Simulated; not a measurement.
Computed with DFT PBE, scalar-relativistic, plane waves, PAW. All cells share a 420 eV cutoff and Γ-centred k meshes spaced at most about 0.3 Å⁻¹ (about 0.25 or finer for metals, 2π included). Spin is collinear.

These are static total energies at zero pressure.

Two relaxed structures of CsZn4Mo:

A. (parallel moments up to 3.0 μB)

```cif
data_structure
_symmetry_space_group_name_H-M 'P6/mmm'
_symmetry_Int_Tables_number 191
_cell_length_a 5.2173
_cell_length_b 5.2173
_cell_length_c 6.3255
_cell_angle_alpha 90.000
_cell_angle_beta 90.000
_cell_angle_gamma 120.000
_cell_volume 149.12
loop_
_atom_site_label
_atom_site_type_symbol
_atom_site_symmetry_multiplicity
_atom_site_Wyckoff_symbol
_atom_site_fract_x
_atom_site_fract_y
_atom_site_fract_z
_atom_site_occupancy
Cs1 Cs 1 a 0.00000 0.00000 0.00000 1
Zn1 Zn 2 d 0.33333 0.66667 0.50000 1
Zn2 Zn 2 c 0.33333 0.66667 0.00000 1
Mo1 Mo 1 b 0.00000 0.00000 0.50000 1
```

B. (parallel moments up to 1.2 μB)

```cif
data_structure
_symmetry_space_group_name_H-M 'P4/mmm'
_symmetry_Int_Tables_number 123
_cell_length_a 5.1164
_cell_length_b 5.1164
_cell_length_c 7.4460
_cell_angle_alpha 90.000
_cell_angle_beta 90.000
_cell_angle_gamma 90.000
_cell_volume 194.92
loop_
_atom_site_label
_atom_site_type_symbol
_atom_site_symmetry_multiplicity
_atom_site_Wyckoff_symbol
_atom_site_fract_x
_atom_site_fract_y
_atom_site_fract_z
_atom_site_occupancy
Cs1 Cs 1 a 0.00000 0.00000 0.00000 1
Zn1 Zn 2 h 0.50000 0.50000 0.83252 1
Zn2 Zn 2 e 0.50000 0.00000 0.50000 1
Mo1 Mo 1 d 0.50000 0.50000 0.50000 1
```

Question: Which would you expect to be lower, and how large is the difference?

Answer: B is lower, by 0.39 eV/atom. A has space group P6/mmm (No. 191), 24.9 Å³/atom and no gap on its mesh; B has space group P4/mmm (No. 123), 32.5 Å³/atom and no gap. Counting all near atoms (those within 1.25 times the shortest distance at each site; a plus sign parts nearer from farther groups), A has Cs 8, Zn 8, Mo 8 and B has Cs 8+8, Zn 2, Mo 6. The lower one is the more open, so pressure narrows the difference. Even the lower one lies +0.64 eV/atom against the reference forms of the elements (uncorrected), so neither is stable at this level. Both come from invented guesses. The lowest form computed isn't among them: it has space group P4/mmm (No. 123), 27.7 Å³/atom and lies 219 meV/atom below the best shown.

Another magnetic order may lie lower. Cells relaxed within their symmetry can be saddle points. Some candidate types were left out of the draw beforehand, so a known form may be missing.
